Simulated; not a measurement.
# GaSI (P1): convergence with k mesh

Aim: find how far k mesh must go before the results for GaSI settle, at r2SCAN. This setting moves, with any that are tied to it; all else stays.

Program: an electronic-structure code. These are calculated values, not measurements. Logs are shortened: lines on timing, memory, paths and dates and some standing lists are left out, and cuts for length are marked.

### Step 1. The cell of the first run

The typed cell holds 3 atoms: a = 3.962 Å, b = 3.962 Å, c = 6.724 Å, α = 90.00°, β = 90.00°, γ = 120.00°.

The cell was built by a generator and needn't be a form met in nature.

The cell isn't the ideal one: atoms moved at random, drawn with an rms of 0.05 Å.

### Step 2. With k mesh 3 × 3 × 2

File input.yaml:

```yaml
crystal:
  lattice:
    - [3.96183361, 0.0, 0.0]
    - [-1.9809168, 3.43104855, 0.0]
    - [0.0, 0.0, 6.72408571]
  atoms:
    - { symbol: Ga, position: [0.661727, 0.317745, 0.989041] }
    - { symbol: S, position: [-0.010378, -0.007471, 0.23862] }
    - { symbol: I, position: [0.339284, 0.67106, 0.7689] }
hamiltonian:
  xc: r2scan
  pseudopotentials: { kind: paw, level: accurate }
kpoints:
  mp_grid: { grid: [3, 3, 2] }
scf:
  occupations: { method: methfessel_paxton, width: 0.1 }
output:
  forces: true
  stress: true
  eigenvalues: true
```

Potentials or basis: built-in PAW earlier set.

The run is started by

```bash
> dft run input.yaml --threads 2 --pin off --max-ram 5632MiB --backend cpu --events-out ev --progress --plain --runs-dir out
```

Run time: 42 s. Hardware: 2 threads of Arm Neoverse V2, shared host; peak memory 3.3 GiB.

Results:

```yaml
Free_energy: -16857.0498 eV
Pressure: -3.1 GPa
Largest_force: 4.274 eV/Å
Band_gap_on_the_k_mesh: 0.56 eV, indirect (least direct gap 0.65 eV)
```

### Step 3. With k mesh 4 × 4 × 2

Changes to input.yaml since step 2:

```diff
@@ -13,3 +13,3 @@
 kpoints:
-  mp_grid: { grid: [3, 3, 2] }
+  mp_grid: { grid: [4, 4, 2] }
 scf:
```

Potentials or basis: built-in PAW earlier set.

The run is started by

```bash
> dft run input.yaml --threads 2 --pin off --max-ram 5632MiB --backend cpu --events-out ev --progress --plain --runs-dir out
```

Run time: 50 s. Hardware: 2 threads of Arm Neoverse V2, shared host; peak memory 3.4 GiB.

What came out:

- Free energy: -16857.2402 eV
- Pressure: -3.7 GPa
- Largest force: 4.289 eV/Å
- Band gap on the k mesh: 0.14 eV, indirect (least direct gap 0.67 eV)

### Step 4. With k mesh 5 × 5 × 3

Changes to input.yaml since step 3:

```diff
@@ -13,3 +13,3 @@
 kpoints:
-  mp_grid: { grid: [4, 4, 2] }
+  mp_grid: { grid: [5, 5, 3] }
 scf:
```

The run is started by

```bash
> dft run input.yaml --threads 2 --pin off --max-ram 5632MiB --backend cpu --events-out ev --progress --plain --runs-dir out
```

Wall time 72 s (2 threads of Arm Neoverse V2, shared host); peak memory 3.5 GiB.

What came out:

- Free energy: -16857.2750 eV
- Pressure: -3.9 GPa
- Largest force: 4.313 eV/Å
- Band gap on the k mesh: 0.23 eV, indirect (least direct gap 0.66 eV)

### Step 5. With k mesh 6 × 6 × 3

Changes to input.yaml since step 4:

```diff
@@ -13,3 +13,3 @@
 kpoints:
-  mp_grid: { grid: [5, 5, 3] }
+  mp_grid: { grid: [6, 6, 3] }
 scf:
```

The run is started by

```bash
> dft run input.yaml --threads 2 --pin off --max-ram 5632MiB --backend cpu --events-out ev --progress --plain --runs-dir out
```

Wall time 88 s (2 threads of Arm Neoverse V2, shared host); peak memory 3.5 GiB.

Results:

* Free energy: -16857.2842 eV
* Pressure: -3.9 GPa
* Largest force: 4.309 eV/Å
* Band gap on the k mesh: 0.16 eV, indirect (least direct gap 0.67 eV)

### Step 6. With k mesh 7 × 7 × 4

Changes to input.yaml since step 5:

```diff
@@ -13,3 +13,3 @@
 kpoints:
-  mp_grid: { grid: [6, 6, 3] }
+  mp_grid: { grid: [7, 7, 4] }
 scf:
```

Potentials or basis: built-in PAW earlier set.

The run is started by

```bash
> dft run input.yaml --threads 2 --pin off --max-ram 5632MiB --backend cpu --events-out ev --progress --plain --runs-dir out
```

Wall time 2.2 min (2 threads of Arm Neoverse V2, shared host); peak memory 3.7 GiB.

Results (log left out):

```yaml
Free_energy: -16857.2883 eV
Pressure: -3.9 GPa
Largest_force: 4.309 eV/Å
Band_gap_on_the_k_mesh: 0.22 eV, indirect (least direct gap 0.67 eV)
```

### Step 7. With k mesh 9 × 9 × 5

Changes to input.yaml since step 6:

```diff
@@ -13,3 +13,3 @@
 kpoints:
-  mp_grid: { grid: [7, 7, 4] }
+  mp_grid: { grid: [9, 9, 5] }
 scf:
```

The run is started by

```bash
> dft run input.yaml --threads 2 --pin off --max-ram 5632MiB --backend cpu --events-out ev --progress --plain --runs-dir out
```

Wall time 4.1 min (2 threads of Arm Neoverse V2, shared host); peak memory 4.2 GiB.

The run converged. Its results:

```
Free energy            : -16857.2897 eV
Pressure               : -3.9 GPa
Largest force          : 4.300 eV/Å
Band gap on the k mesh : 0.16 eV, indirect (least direct gap 0.67 eV)
```

### Step 8. With k mesh 11 × 11 × 6

Changes to input.yaml since step 7:

```diff
@@ -13,3 +13,3 @@
 kpoints:
-  mp_grid: { grid: [9, 9, 5] }
+  mp_grid: { grid: [11, 11, 6] }
 scf:
```

Potentials or basis: built-in PAW earlier set.

The run is started by

```bash
> dft run input.yaml --threads 2 --pin off --max-ram 5632MiB --backend cpu --events-out ev --progress --plain --runs-dir out
```

What it wrote:

```text
Warning: RAYON_NUM_THREADS=2 ignored (pool sized by the plan → 2); use --threads N
Ga: no accurate dataset and no `high` cutoffs over those recommended for this run, though `hamiltonian.pseudopotentials.level` is `accurate`: for each of these the run reads a file's first dataset; to run at a higher cutoff, type a higher `basis.ecutwfc`
Engine: dft, aarch64-unknown-linux-gnu
Pseudopotentials: kind: paw, level: accurate
Pseudopotential: Ga, paw, valence charge 21, recommended cutoff 1300 eV (meta_gga), Ga.paw
Pseudopotential: S, paw, valence charge 6, recommended cutoff 580 eV (normal), S.paw#accurate
Pseudopotential: I, paw, valence charge 17, recommended cutoff 620 eV (high), I.paw
Functional definition: r2SCAN
  parameter k0 = 0.174
  parameter k1 = 0.065
  parameter a1 = 4.9479
  exchange = r2scan_x(k0 = k0, k1 = k1, a1 = a1)
  correlation = r2scan_c
Crystal: 3 atoms, lattice volume = 91.402 Å³
Basis set: ecut = 1300 eV, 9753 PW (Γ), exchange–correlation on 288×288×480 points (64 copies of the dense FFT grid, shifted against one another)
Bands: 27, of which v1, the nominal top of the filled ones, is band 22 counted from 1 (21 counted from 0)
Symmetry: 1 space group operations
Space group: P1 (ITA 1), of the structure as read, at distance tolerance 4.5e-5 Å
k-points: 364 of 726 (time reversal used)
Non-local potential: Ga, projectors of the file, l = 0: 3, l = 1: 3, l = 2: 3, l = 3: 2
Non-local potential: S, projectors of the file, l = 0: 3, l = 1: 3, l = 2: 2, l = 3: 1, l = 4: 1
Non-local potential: I, projectors of the file, l = 0: 2, l = 1: 2, l = 2: 3, l = 3: 2
PAW form: soft (Blöchl's): semilocal exchange-correlation on the pseudo side does not see the compensation charge
PAW frozen core: Ga, regenerated for the run's functional (the file was generated under x = pbe(κ = 0.804, μ = 0.2195149727645171), c = pbe(β = 0.06672455060314922))
PAW frozen core: S, as the file was generated: its core relaxes under this functional
PAW frozen core: I, regenerated for the run's functional (the file was generated under x = pbe(κ = 0.804, μ = 0.2195149727645171), c = pbe(β = 0.06672455060314922))
PAW one-centre angular grid: Ga, 590 points (default); XC on 160 Gauss nodes
PAW one-centre angular grid: S, 302 points (default); XC on 160 Gauss nodes
PAW one-centre angular grid: I, 590 points (default); XC on 160 Gauss nodes
Initial density: superposition of atomic densities (chi_scale 0.1, normalization cell, long waves kept (reshape's long-wave potential 0.21 eV rms))
Initial wavefunctions: pseudopotential atomic-orbital guess
Functional: x = r2scan, c = r2scan; τ floored in thin density (d = 2e-4 eV/Å³)
SCF iter   1: F=—  HF=-16860.380665 eV  |F-HF|=—  |Δ(HF+E_count)|=         —  Δρ=9.58e-2  dr2=1.26e1  dr2_τ=6.28e-2  ethr=3.10e-3  ⟨swp⟩=7.7  Hψ=48877  notcnv=0
preconditioner: auto → Resta (q_TF=auto, 2.415 Å⁻¹)  ε∞=2.6  [insulator: Δε(μ)=0.503 eV  Ē_g=15.600 eV  σ=0.100 eV  W_gap=1.00  n_scr=22 (ndim 8)  ℏωp=19.8 eV  f_vac=0.137  D(μ)=-0.00/eV (n_scr^D=0)  ε∞_Penn≈2.6]
SCF iter   2: F=—  HF=-16857.288866 eV  |F-HF|=—  |Δ(HF+E_count)|=    3.09e0  S|Δr|=    0.00e0  Δρ=2.90e-2  dr2=3.13e-1  dr2_τ=1.97e-1  ethr=3.10e-3  ⟨swp⟩=5.0  Hψ=26122  notcnv=0  defer=344
SCF iter   3: F=—  HF=-16857.278815 eV  |F-HF|=—  |Δ(HF+E_count)|=   1.01e-2  S|Δr|=    0.00e0  Δρ=1.09e-2  dr2=8.23e-2  dr2_τ=8.55e-3  ethr=7.11e-4  ⟨swp⟩=3.1  Hψ=19873  notcnv=0  defer=322
SCF iter   4: F=—  HF=-16857.289624 eV  |F-HF|=—  |Δ(HF+E_count)|=   1.08e-2  S|Δr|=    0.00e0  Δρ=7.09e-3  dr2=2.39e-2  dr2_τ=3.94e-3  ethr=1.87e-4  ⟨swp⟩=3.0  Hψ=19011  notcnv=0  defer=322
SCF iter   5: F=—  HF=-16857.289567 eV  |F-HF|=—  |Δ(HF+E_count)|=   5.68e-5  S|Δr|=    0.00e0  Δρ=1.21e-3  dr2=1.54e-3  dr2_τ=1.10e-4  ethr=5.43e-5  ⟨swp⟩=2.1  Hψ=15771  notcnv=0  defer=322
SCF iter   6: F=—  HF=-16857.289917 eV  |F-HF|=—  |Δ(HF+E_count)|=   3.50e-4  S|Δr|=    0.00e0  Δρ=3.30e-4  dr2=1.95e-4  dr2_τ=8.89e-6  ethr=3.51e-6  ⟨swp⟩=2.0  Hψ=12418  notcnv=0  defer=322
SCF iter   7: F=—  HF=-16857.289951 eV  |F-HF|=—  |Δ(HF+E_count)|=   3.34e-5  S|Δr|=    0.00e0  Δρ=1.20e-4  dr2=1.45e-5  dr2_τ=1.37e-6  ethr=4.44e-7  ⟨swp⟩=2.1  Hψ=11844  notcnv=0  defer=322
SCF iter   8: F=—  HF=-16857.289920 eV  |F-HF|=—  |Δ(HF+E_count)|=   3.06e-5  S|Δr|=    0.00e0  Δρ=2.77e-5  dr2=7.89e-7  dr2_τ=5.93e-8  ethr=3.30e-8  ⟨swp⟩=2.0  Hψ=16040  notcnv=0  defer=322
SCF iter   9: F=-16857.289921 eV  HF=-16857.289921 eV  |F-HF|=2.43e-8  |Δ(HF+E_count)|=   9.76e-7  S|Δr|=    0.00e0  Δρ=5.00e-6  dr2=2.53e-8  dr2_τ=3.26e-9  ethr=2.27e-10  ⟨swp⟩=14.1  Hψ=67285  notcnv=0
SCF 1 converged in 9 iterations: F = -16857.289921 eV  dr2 = 2.53e-8
SCF converged after 9 iterations
Stability not checked: this state was not tested for a lower state beside it, because cold or Methfessel-Paxton smearing, or corrected tetrahedra, fill the levels in a way that the test cannot read (fill_not_monotonic; see scf.lower_state_search)
Free energy (F): -16857.289921 eV
Harris-Foulkes:  -16857.289921 eV  (|F-HF|=2.43e-8)
Internal energy: -16857.290755 eV  (E = F + TS)
E sigma→0 (E₀):  -16857.290130 eV
Entropy (-TS):   0.000834 eV (0.278 meV/atom)
Fermi energy:    5.389901 eV
Step filling:    the computed levels leave a gap of 0.1489 eV = 1.5 smearing widths at the electron count; against every level under it full and every level over it empty, smearing changes F+E_penalty+E_count by +0.287 meV and its σ→0 estimate by +0.079 meV
--- Per-component energies (eV) ---
  E_band       = -1365.456890
  E_kinetic    = 1167.950953
  E_local      = -14720.053162  (includes V_loc(G=0)·N_el)
  E_nonlocal   = 2813.649400
  E_hartree    = 5655.862090
  E_xc         = -453.588274
  E_vxc        = -480.707224  (∫ρ·V_xc dr)
  E_paw        = -7450.030293  (= ΣΔE_a, less E_core_relax)
  E_vpaw       = -1492.719248  (= ΣTr[D̂ρ^β], less what the cores' own moments, if any, meet on the grid)
  E_core_relax = -0.045838  (the energy of the cores' relaxation)
  E_aug_tail   = 0.000047  (compensation charges beyond the density's cutoff)
  E_vtau       = 34.694811  (kinetic-family band-sum trace: ∫τ·v_τ [+ j·A + Jᵃ·Aᵃ] dr)
  E_ewald      = -3870.797384
  E_core_change = -0.238296  (= ΣΔE_core)
  E_smearing   = 0.000834  (= −TS)
  E_closure    = 0.000000  (closes the sum)
  Σ components = -16857.289921   (vs F -16857.289921, Δ=0.00e0)
--- Forces (eV/Å), atoms counted from 1 ---
  atom   1  Ga     0.03565445     0.12812464     4.29664902
  atom   2  S     -0.01123994     0.03594374    -2.71264135
  atom   3  I     -0.02441738    -0.16406091    -1.58410256
  max |Σ_I F_I| component: 9.49e-5 eV/Å
--- Stress (GPa, compression-positive) ---
       -3.475490       0.230427      -0.004536
        0.230427      -2.868626       0.486023
       -0.004536       0.486023      -5.423327
  P = ⅓ Tr σ = -3.9225 GPa (-39.225 kbar)
--- Band table (eV; the first three rows and the last of 364) ---
  k-point 0: bands = ["-143.4874", "-92.5222", "-92.5147", "-92.5127", "-41.6629", "-41.6602", "-41.6070", "-41.5914", "-41.5758", "-10.4456", "-10.4318", "-10.4008", "-10.3878", "-10.3851", "-9.7693", "-6.3160", "-0.7075", "2.7363", "2.9086", "4.4380", "5.2544", "5.3386", "6.0096", "8.6590", "9.4691", "9.6664", "12.7555"]
  k-point 1: bands = ["-143.4874", "-92.5222", "-92.5147", "-92.5127", "-41.6629", "-41.6602", "-41.6070", "-41.5914", "-41.5758", "-10.4456", "-10.4318", "-10.4008", "-10.3878", "-10.3851", "-9.7652", "-6.3375", "-0.6084", "2.7367", "2.9091", "4.1015", "5.2582", "5.3424", "6.2500", "8.7014", "9.4416", "9.6360", "12.8813"]
  k-point 2: bands = ["-143.4874", "-92.5222", "-92.5147", "-92.5127", "-41.6629", "-41.6602", "-41.6070", "-41.5914", "-41.5758", "-10.4455", "-10.4318", "-10.4008", "-10.3878", "-10.3851", "-9.7569", "-6.3799", "-0.3916", "2.7376", "2.9101", "3.5603", "5.2665", "5.3501", "6.5734", "8.7929", "9.3880", "9.5769", "13.0860"]
  k-point 363: bands = ["-143.4874", "-92.5222", "-92.5147", "-92.5127", "-41.6618", "-41.6594", "-41.6071", "-41.5919", "-41.5747", "-10.6016", "-10.4331", "-10.3948", "-10.3821", "-10.3748", "-8.7145", "-5.8553", "-1.7914", "0.8819", "1.4558", "2.8167", "4.1039", "4.7232", "5.9480", "9.3863", "10.5482", "11.3753", "11.9757"]
```

It took 6.8 min on 2 threads of Arm Neoverse V2, shared host; peak memory 5.3 GiB.

What came out:

```
Free energy            : -16857.2899 eV
Pressure               : -3.9 GPa
Largest force          : 4.299 eV/Å
Band gap on the k mesh : 0.15 eV, indirect (least direct gap 0.67 eV)
```

### Step 9. With k mesh 13 × 13 × 7

Changes to input.yaml since step 8:

```diff
@@ -13,3 +13,3 @@
 kpoints:
-  mp_grid: { grid: [11, 11, 6] }
+  mp_grid: { grid: [13, 13, 7] }
 scf:
```

Potentials or basis: built-in PAW earlier set.

The run is started by

```bash
> dft run input.yaml --threads 2 --pin off --max-ram 5632MiB --backend cpu --events-out ev --progress --plain --runs-dir out
```

It took 5.7 min on 2 threads of Arm Neoverse V2, shared host.

The run was cut off at its time limit.

### Step 10. Summary

```tsv
k mesh	energy less the tightest run, at zero smearing (meV/atom)	pressure (GPa)	largest force (eV/Å)	gap on the mesh (eV)	SCF cycles	CPU time (s)	peak memory (GiB)
3 × 3 × 2	80.11	-3.06	4.274	0.559	9	83	3.3
4 × 4 × 2	16.54	-3.74	4.289	0.138	9	100	3.4
5 × 5 × 3	4.94	-3.87	4.313	0.233	9	140	3.5
6 × 6 × 3	1.90	-3.91	4.309	0.156	9	180	3.5
7 × 7 × 4	0.51	-3.92	4.309	0.217	9	270	3.7
9 × 9 × 5	0.08	-3.92	4.300	0.158	9	490	4.2
11 × 11 × 6	0.00	-3.92	4.299	0.149	9	820	5.3
13 × 13 × 7	timed out after 340 s	-	-	-	-	-	-
```

Against the tightest run, the energy stays within 1 meV/atom from 7 × 7 × 4 on; the pressure stays within 0.1 GPa from 5 × 5 × 3 on; the largest force stays within 0.005 eV/Å from 9 × 9 × 5 on; the gap on the mesh stays within 0.01 eV from 9 × 9 × 5 on. Meshes of other sizes hit other points, so gaps and Fermi surfaces needn't settle smoothly. The tightest run that finished is the yardstick and may itself not be fully converged.

Caveats: odd divisions of the mesh miss points on the zone boundary, where band edges often lie, so the gap on the mesh can be too wide; spin-orbit coupling is left out, which moves the levels of the heavy elements; the PAW data sets come from PBE, with cores solved anew for the run's functional, which leaves a small shift of forces and pressure.
